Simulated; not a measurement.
## Could Si2SnGe exist in this structure?

Plane-wave DFT with scalar-relativistic PAW potentials. The crystal relaxes under PBE to R3m with a = 4.129 Å, c = 20.287 Å, 24.96 Å³/atom. No spin polarisation. The structure is a made-up candidate, not known to be the stable one.

```
Si Sn Ge
1.0
     2.06459    1.19199    6.76226
    -2.06459    1.19199    6.76226
     0.00000   -2.38398    6.76226
Si Sn Ge
2 1 1
Direct
  0.00510 0.00510 0.00510
  0.49539 0.49539 0.49539
  0.62479 0.62479 0.62479
  0.12471 0.12471 0.12471
```

Q: Test it against the elements, against displacements at the zone centre and against strain.

A:
- Energy over the elements: 0.129 eV/atom (PBE, standard states in the same functional, gases uncorrected)
- Optical modes at Γ: all 9 real, 61 to 383 cm⁻¹ (LDA, no gap at this level, so no LO-TO term)
- Least eigenvalue of the elastic tensor: 32 GPa (LDA, smearing 0.15 eV on a cell relaxed with it; where the run has no gap this value hangs on mesh and smearing)

It fails: it lies above its elements. It is a local minimum against these distortions, so it could at most be metastable. The modes and the tensor belong to cells relaxed at their own level (23.54 Å³/atom for the tensor), not to the cell shown; modes and shear constants soften as a cell grows, so the larger cell shown may fail a test that the smaller one passes.

Cost: 3 runs of about 25 core-minutes in all, on Oxide Virtual Turin-like Processor (Zen 5), AMD EPYC 9R45 (Zen 5) (shared hosts).